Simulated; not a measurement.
GeFBr (Janus 2H monolayer) at its r2SCAN geometry, run in a plane-wave code at 4 levels of theory. The calculation is non-magnetic, and the structure need not be a phase that has been made.

The LDA input:
```yaml
crystal:
  lattice:
    - [3.6391784134, 0.0, 0.0]
    - [-1.8195892067, 3.1516209549, 0.0]
    - [0.0, 0.0, 28.9840729576]
  atoms:
    - { symbol: Ge, position: [0.3333333333, 0.6666666667, 0.3199231806] }
    - { symbol: F, position: [0.6666666667, 0.3333333333, 0.3563127359] }
    - { symbol: Br, position: [0.6666666667, 0.3333333333, 0.2553101791] }
  periodic: [true, true, false]
kpoints:
  mp_grid: { grid: [12, 12, 1] }
  band_path:
    path:
      - [0.0, 0.0, 0.0]
      - [0.5, 0.0, 0.0]
      - [0.3333333333, 0.3333333333, 0.0]
      - [0.0, 0.5, 0.0]
      - [0.0833333333, 0.3333333333, 0.0]
    npoints: 1
hamiltonian:
  xc: lda
scf:
  occupations: { method: fixed }
  n_extra_bands: 4
output:
  forces: true
  stress: true
  eigenvalues: true
```

Main results, then, where recorded, the levels near the gap in eV from the Fermi energy (columns number the bands from 0), one row a point of the path (Γ, M, K, M, (0.083, 1/3, 0)):
```
Crystal: 3 atoms, lattice volume = 332.427 Å³
Symmetry: 6 space group operations
Space group: P3m1 (ITA 156)
```
```
Basis set: ecut = 420 eV, 6385 PW (Γ)
k-points: 19 of 144 (time reversal used)
SCF 1 converged in 9 iterations: F = -7703.391930 eV  dr2 = 4.44e-9
Free energy (F): -7703.391930 eV
Fermi energy:    -7.460484 eV
--- Forces (eV/Å), atoms counted from 1 ---
  atom   1  Ge      0.00000      0.00000    -0.00277
  atom   2  F       0.00000      0.00000    -0.30281
  atom   3  Br      0.00000      0.00000      0.30627
--- 2D stress c σ (N/m, compression-positive) ---
       -1.980584       0.000000       0.000000
        0.000000      -1.980584       0.000000
        0.000000       0.000000       0.000000
  P = ½ c Tr σ = -1.9806 N/m
```
```tsv
band_9	band_10	band_11	band_12	band_13	band_14	band_15	band_16
-3.073	-2.162	-0.976	0.000	0.000	3.391	5.099	5.099
-3.495	-3.459	-1.402	-0.833	-0.473	2.782	4.461	5.330
-3.521	-3.250	-2.326	-0.960	-0.242	3.089	4.932	4.988
-3.495	-3.459	-1.402	-0.833	-0.473	2.782	4.461	5.330
-3.481	-3.179	-1.470	-0.961	-0.237	2.974	4.571	5.243
```

LDA gives an indirect gap of 2.78 eV, from Γ to M; the least direct gap is 3.21 eV at k = (0.083, 1/3, 0).

**Question.** In the first input these blocks are replaced (the band path and keys that only write files left aside):
```yaml
hamiltonian:
  xc: r2scan
```
What comes out?

**Answer.**
```
Basis set: ecut = 500 eV, 8541 PW (Γ)
k-points: 19 of 144 (time reversal used)
SCF 1 converged in 9 iterations: F = -7905.558842 eV  dr2 = 3.53e-9
Free energy (F): -7905.558842 eV
Fermi energy:    -7.554880 eV
--- Forces (eV/Å), atoms counted from 1 ---
  atom   1  Ge      0.00000      0.00000    -0.00490
  atom   2  F       0.00000      0.00000      0.00073
  atom   3  Br      0.00000      0.00000      0.00414
--- 2D stress c σ (N/m, compression-positive) ---
       -0.025428       0.000000       0.000000
        0.000000      -0.025428       0.000000
        0.000000       0.000000       0.000000
  P = ½ c Tr σ = -0.0254 N/m
```
```tsv
band_9	band_10	band_11	band_12	band_13	band_14	band_15	band_16
-3.133	-2.223	-0.887	-0.028	-0.028	4.026	5.571	5.571
-3.531	-3.510	-1.418	-0.870	-0.375	3.232	4.973	5.814
-3.589	-3.285	-2.344	-1.024	-0.099	3.512	5.465	5.470
-3.531	-3.510	-1.418	-0.870	-0.375	3.232	4.973	5.814
-3.530	-3.214	-1.497	-0.990	-0.137	3.426	5.072	5.750
```
With r2SCAN the valence top lies at k = (1/6, 1/4, 0) and the conduction bottom at M, 3.23 eV higher; the smallest vertical gap, at k = (0.083, 0.417, 0), is 3.56 eV. The mean stress is close to zero (-0.03 N/m).

r2SCANh. Against the first input these blocks differ (the band path and keys that only write files left aside):
```yaml
kpoints:
  mp_grid: { grid: [6, 6, 1] }
hamiltonian:
  xc: r2scanh
```

```
Basis set: ecut = 500 eV, 8541 PW (Γ)
k-points: 7 of 36 (time reversal used)
SCF 1 stopped early in 5 iterations: F = -7905.556155 eV  dr2 = 6.56e-4
Exchange kernel: α = 0.1000, full range, Wigner–Seitz truncation, v(0) = 17770.7080 eV·Å³, q-mesh 6×6×1
SCF 2 stopped early in 7 iterations: F = -7904.670742 eV  dr2 = 1.12e-7
hybrid outer 1: dexx = +7.134e-4 eV, tail = 1.65e-6 eV
SCF 3 converged in 4 iterations: F = -7904.670742 eV  dr2 = 4.46e-10
hybrid outer 2: dexx = +5.800e-9 eV, tail = 1.22e-9 eV, Δε = 3.38e-4 eV, ΔF = 6.62e-4 eV/Å
Free energy (F): -7904.670742 eV
Fermi energy:    -7.987258 eV
--- Forces (eV/Å), atoms counted from 1 ---
  atom   1  Ge      0.00000      0.00000    -0.00002
  atom   2  F       0.00000      0.00000    -0.05645
  atom   3  Br      0.00000      0.00000      0.05646
--- 2D stress c σ (N/m, compression-positive) ---
       -0.120477       0.000000       0.000000
        0.000000      -0.120477       0.000000
        0.000000       0.000000       0.000000
  P = ½ c Tr σ = -0.1205 N/m
```
```tsv
band_9	band_10	band_11	band_12	band_13	band_14	band_15	band_16
-3.415	-2.501	-0.860	0.000	0.000	4.681	6.303	6.303
-3.788	-3.717	-1.539	-0.880	-0.378	3.865	5.665	6.552
-3.873	-3.467	-2.439	-1.101	-0.094	4.154	6.183	6.191
-3.788	-3.717	-1.539	-0.880	-0.378	3.865	5.665	6.552
-3.807	-3.393	-1.619	-1.013	-0.122	4.066	5.772	6.481
```

With r2SCANh the valence top lies at Γ and the conduction bottom at M, 3.86 eV higher; the smallest vertical gap, at k = (0.083, 1/3, 0), is 4.19 eV. The mean stress, -0.1 N/m, is small, and the program warns that its thresholds are loose for a hybrid's stress.

HSE06+SOC. Against the first input these blocks differ (the band path and keys that only write files left aside):
```yaml
kpoints:
  mp_grid: { grid: [6, 6, 1] }
hamiltonian:
  xc: hse06
scf:
  occupations: { method: fixed }
  n_extra_bands: 8
magnetization:
  noncollinear: true
  spin_orbit: true
output:
  eigenvalues: true
```

```
Basis set: ecut = 420 eV, 6385 PW (Γ)
k-points: 7 of 36 (time reversal used)
SCF 1 stopped early in 6 iterations: F = -7887.313165 eV  dr2 = 4.22e-4
Exchange kernel: α = 0.2500, screened, ω = 0.2079 Å⁻¹, Wigner–Seitz truncation, v(0) = 1046.3800 eV·Å³, q-mesh 6×6×1
SCF 2 stopped early in 5 iterations: F = -7887.585124 eV  dr2 = 9.81e-6
hybrid outer 1: dexx = +1.128e-2 eV, tail = 9.75e-5 eV
SCF 3 converged in 4 iterations: F = -7887.585196 eV  dr2 = 3.81e-8
hybrid outer 2: dexx = +8.434e-7 eV, tail = 1.16e-7 eV, Δε = 5.83e-3 eV
Free energy (F): -7887.585196 eV
Fermi energy:    -7.778325 eV
```
```tsv
band_18	band_19	band_20	band_21	band_22	band_23	band_24	band_25	band_26	band_27	band_28	band_29	band_30	band_31	band_32	band_33
-3.920	-3.920	-3.009	-3.009	-1.142	-1.142	-0.339	-0.339	0.000	0.000	4.411	4.411	6.100	6.100	6.319	6.319
-4.315	-4.315	-4.131	-4.131	-1.900	-1.900	-1.126	-1.126	-0.594	-0.594	3.661	3.661	5.483	5.483	6.448	6.448
-4.426	-4.411	-3.930	-3.808	-2.892	-2.634	-1.417	-1.368	-0.419	-0.259	3.956	3.975	5.904	6.061	6.100	6.101
-4.315	-4.315	-4.131	-4.131	-1.900	-1.900	-1.126	-1.126	-0.594	-0.594	3.661	3.661	5.483	5.483	6.448	6.448
-4.338	-4.327	-3.820	-3.788	-2.061	-1.886	-1.340	-1.169	-0.431	-0.262	3.850	3.894	5.570	5.629	6.326	6.398
```

HSE06+SOC gives an indirect gap of 3.66 eV, from Γ to M; the least direct gap is 4.11 eV at k = (0.083, 1/3, 0).

The hybrids run on coarser meshes, which limits their stresses and small splittings of levels.

Totals of different functionals, or with and without spin-orbit coupling, can't be compared.

Only the levels marked +SOC include spin-orbit coupling.

For some runs the program warns that the potential is rough where the density is thin, which bears on empty states near the vacuum.

Cost: 7 timed runs behind this (inputs of 3 atoms) took 1.8 s to 4.1 min of wall time each (median 14 s), on 4 threads of AMD EPYC 9R45 (Zen 5). Of these: LDA single point, 1.8 s; r2SCAN single point, 4.1 s; r2SCAN relaxation, 14 s; r2SCANh single point, 95 s. Launch command: `dft run input.yaml --threads 4 --pin off --max-ram 5529MiB --backend cpu --events-out ev --progress --plain --runs-dir out`. This isn't a like-for-like benchmark. The hosts were shared with other jobs. The program was a development build.
